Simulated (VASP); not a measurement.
# GaAs: G0W0 on PBE, bands on a path

GaAs, F-43m (no. 216), 2 atoms in the cell. PBE, GW bands on a path; PAW potentials As_GW, Ga_d_GW (PBE set).

GW scheme: G0W0; Iterations: 1; Orbital cutoff (eV): 500; Response cutoff (eV): 160; Empty bands, in units of the plane waves under the response cutoff: 1; Frequency points: 96.

## Input

INCAR.step1:
```
SYSTEM = GaAs
ALGO = Normal
EDIFF = 1E-8
ENCUT = 500
GGA = PE
ISMEAR = 0
KPAR = 4
LASPH = .TRUE.
LCHARG = .FALSE.
LREAL = .FALSE.
LWAVE = .TRUE.
NELM = 150
PREC = Accurate
SIGMA = 0.05
```

INCAR.step2, as INCAR.step1 but for:
```
- ALGO = Normal
- NELM = 150
+ ALGO = Exact
+ ISTART = 1
+ LOPTICS = .TRUE.
+ NBANDS = 216
+ NELM = 1
```

INCAR.step3:
```
SYSTEM = GaAs
ALGO = EVGW0
ENCUT = 500
ENCUTGW = 160
GGA = PE
ISMEAR = 0
ISTART = 1
KPAR = 4
LASPH = .TRUE.
LCHARG = .FALSE.
LREAL = .FALSE.
LWAVE = .FALSE.
NBANDS = 216
NBANDSGW = 17
NELMGW = 1
NOMEGA = 96
OMEGAMAX = 20
PREC = Accurate
PRECFOCK = Fast
SIGMA = 0.05
```

KPOINTS:
```
k-points
0
Gamma
  6 6 6
```

KPOINTS_OPT:
```
path GXWKGLUWLK,UX
12
line-mode
reciprocal
 0.0000000000  0.0000000000  0.0000000000  G
 0.5000000000  0.0000000000  0.5000000000  X

 0.5000000000  0.0000000000  0.5000000000  X
 0.5000000000  0.2500000000  0.7500000000  W

 0.5000000000  0.2500000000  0.7500000000  W
 0.3750000000  0.3750000000  0.7500000000  K

 0.3750000000  0.3750000000  0.7500000000  K
 0.0000000000  0.0000000000  0.0000000000  G

 0.0000000000  0.0000000000  0.0000000000  G
 0.5000000000  0.5000000000  0.5000000000  L

 0.5000000000  0.5000000000  0.5000000000  L
 0.6250000000  0.2500000000  0.6250000000  U

 0.6250000000  0.2500000000  0.6250000000  U
 0.5000000000  0.2500000000  0.7500000000  W

 0.5000000000  0.2500000000  0.7500000000  W
 0.5000000000  0.5000000000  0.5000000000  L

 0.5000000000  0.5000000000  0.5000000000  L
 0.3750000000  0.3750000000  0.7500000000  K

 0.6250000000  0.2500000000  0.6250000000  U
 0.5000000000  0.0000000000  0.5000000000  X
```

POSCAR:
```
GaAs
1.0
    0.0000000000      2.8268500000      2.8268500000
    2.8268500000      0.0000000000      2.8268500000
    2.8268500000      2.8268500000      0.0000000000
As Ga
1 1
Direct
    0.7500000000      0.7500000000      0.7500000000
    0.0000000000      0.0000000000      0.0000000000
```

Commands (each step's output is kept before the next begins):
```
cat potpaw_PBE.64/As_GW/POTCAR potpaw_PBE.64/Ga_d_GW/POTCAR > POTCAR
cp INCAR.step1 INCAR
mpirun -np 4 vasp_std > vasp.out
rm KPOINTS_OPT
cp INCAR.step2 INCAR
mpirun -np 4 vasp_std > vasp.out
cp INCAR.step3 INCAR
mpirun -np 4 vasp_std > vasp.out
```

## Result

- Quasiparticle gap on the path (eV): 1.38
- Starting gap on the path (eV): 0.51
- Direct quasiparticle gap on the path (eV): 1.38
- Direct starting gap on the path (eV): 0.51
- Correction of the gap between the band edges on the mesh (eV): 0.87
- Shift of the valence top (eV): -0.52
- Shift of the conduction bottom (eV): 0.36

Band edges at the points of the path that lie on the mesh, from the valence top (eV):

| point | highest filled, start | highest filled, quasiparticle | lowest empty, start | lowest empty, quasiparticle |
|---|---|---|---|---|
| G | 0.00 | 0.00 | 0.51 | 1.38 |
| X | -2.68 | -2.78 | 1.46 | 1.81 |
| L | -1.14 | -1.20 | 0.99 | 1.64 |

The bands on the path are those of PBE moved by quasiparticle shifts. At path points that lie on the mesh the shifts are the computed ones, and between them they are interpolated.

VASP 6.6.1 took 696 s on 4 cores (Intel Xeon Platinum 8259CL @ 2.50GHz (Skylake/Cascade Lake)), a shared host.
